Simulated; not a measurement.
## Trial structures of La2S3: starts and ends

Level of theory: DFT PBE, scalar-relativistic, plane waves, PAW. Settings: cutoff 420 eV, Γ-centred meshes spaced at most about 0.3 Å⁻¹ (2π included), Gaussian smearing. No spin polarisation in the final relaxations.

Each guess was relaxed in cell and atoms at zero pressure, within the symmetry of its start. Temperature and zero-point effects are left out. Coordination counts S atoms around La (those within 1.25 times the shortest such distance or 1.15 times the sum of covalent radii; a plus sign parts nearer from farther groups).

| guess | made from | start group | V start (Å³/atom) | end group | V end (Å³/atom) | coordination at the end | gap on mesh (eV) | E over the lowest end (meV/atom) |
| --- | --- | --- | --- | --- | --- | --- | --- | --- |
| 1 | Mg2Sb3 type | P-3m1 | 30.6 | P-3m1 (La2O3 (A sesquioxide)) | 26.9 | La 4+3 | 2.25 | 0 |
| 2 | random cell | P6mm | 29.7 | ? | ? | ? | ? | ? |
| 3 | Sn3Pt2 type | P6_3/mmc | 24.0 | P6_3/mmc | 27.7 | La 4+3 | 2.15 | 72 |
| 4 | random cell | Fmmm | 31.5 | Fmmm | 54.2 | La 3 | 1.48 | 807 |

Guess 2 as it starts:

```yaml
crystal:
  lattice:
    - [6.24582, 0.00000, 0.00000]
    - [-3.12291, 5.40904, 0.00000]
    - [0.00000, 0.00000, 4.39922]
  atoms:
    - { symbol: La, position: [0.33333, 0.66667, 0.77989] }
    - { symbol: La, position: [0.66667, 0.33333, 0.77989] }
    - { symbol: S, position: [0.50000, 0.00000, 0.06483] }
    - { symbol: S, position: [0.00000, 0.50000, 0.06483] }
    - { symbol: S, position: [0.50000, 0.50000, 0.06483] }
```

Question: Fill in the missing row: what does this guess relax into, and where does it rank?

Answer: It ends in space group P6/mmm (No. 191), with a = 7.498 Å, c = 3.836 Å, 37.4 Å³/atom and a gap of 0.54 eV. It lies 77 meV/atom over the lowest end, above guess 3 and below guess 4. Counting S atoms around La, this end has La 6 and the lowest (guess 1) has La 4+3.

```xyz
5
Lattice="7.4985 0.0000 0.0000 -3.7492 6.4939 0.0000 0.0000 0.0000 3.8358" Properties=species:S:1:pos:R:3 pbc="T T T"
La    0.0000    4.3292    1.9179
La    3.7492    2.1646    1.9179
S     3.7492    0.0000    0.0000
S    -1.8746    3.2469    0.0000
S     1.8746    3.2469    0.0000
```

Formation energies are uncorrected and refer to the elements' standard structures at the same level.

Question: Is the lowest end bound against the elements?

Answer: Yes: its formation energy is −2.159 eV/atom. A negative formation energy is needed for stability but isn't enough: competing phases decide.

Kohn–Sham gaps at this level usually fall short of measured ones. The reference form of S is held partly by dispersion forces, which this level lacks. With atoms moved at random, P-3m1 came back. Other cells relaxed within their symmetry can be saddle points. The part of the Crystallography Open Database at hand lists La2S3 in space group No. 62, which no cell shown has. Some types were kept out of the candidates beforehand, so the set may lack a known form.

Timing: 4 of the runs behind this (PBE cell relaxation; inputs of 5 to 10 atoms) took 22 to 51 s of wall time each, on one thread of Arm Neoverse V2. Launch command: `dft run input.yaml --threads 1 --pin off --max-ram 2560MiB --backend cpu --events-out ev --progress --plain --runs-dir out`. The hosts were shared, so the times are rough. The program was a development build.
